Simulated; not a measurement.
A trial structure of Zr₂F was built thus: species swapped into a database cell of NbS2 (R-3m, No. 166), with F on the Nb sites and Zr on the S sites. Its size is a rough estimate.

Space group R-3m:H (No. 166). a = 2.979 Å, b = 2.979 Å, c = 15.926 Å, α = 90.00°, β = 90.00°, γ = 120.00°
```csv
atom,site,symmetry,x,y,z
Zr,6c,3m,0.3333,0.6667,0.9167
F,3a,-3m,0.0000,0.0000,0.0000
```

Theory: DFT PBE, scalar-relativistic, plane waves, PAW. Cutoff 420 eV, Gaussian smearing, Γ-centred meshes. Cell and atoms relax first on a coarse mesh, the cell is then made exact in the group found at 0.06 to 0.08 Å, and last on a converged mesh; the steps can't lower the symmetry of their start. No spin polarisation.

A guess keeps its type if space group and coordination stay and the shape of the cell changes little (axis ratios within about 15 %, angles within 6°); the volume may change.

Question: Will the relaxed cell still be of the starting type?

Answer: It keeps its type. The symmetry stays R-3m (No. 166). The end has the anti-cadmium chloride type. The volume per atom grows by 29.5 %, from 13.6 to 17.6 Å³. The shortest distance goes from 2.17 Å (Zr–F) to 2.53 Å (Zr–F). The ratio c/a of the conventional cell changes by a factor of 1.02. Counting neighbours within 15 % of an atom's shortest distance, the start has F 6, Zr 3 and the end F 6, Zr 3.

The last run used a 12×12×12 mesh for its 3-atom cell and Gaussian smearing of 0.10 eV. An odd number of electrons in the primitive cell allows no gap without spin; a larger cell or a magnetic state could open one. Symmetry constrained the relaxation, so the result can be a saddle point. Another cell of the same search, in I4/mmm, lies 151 meV/atom lower, so this cell isn't the stable form at this level.

Wall-clock times with 3 atoms in the input, where recorded: PBE single point, 21 s; PBE cell relaxation (3 runs), 68 s to 4.9 min each. They ran on one thread of Intel Xeon at 2.5 GHz (Skylake/Cascade Lake). Launch command: `dft run input.yaml --threads 1 --pin off --max-ram 2560MiB --backend cpu --events-out ev --progress --plain --runs-dir out`. This isn't a like-for-like benchmark. The hosts were shared, and the program was a development build.
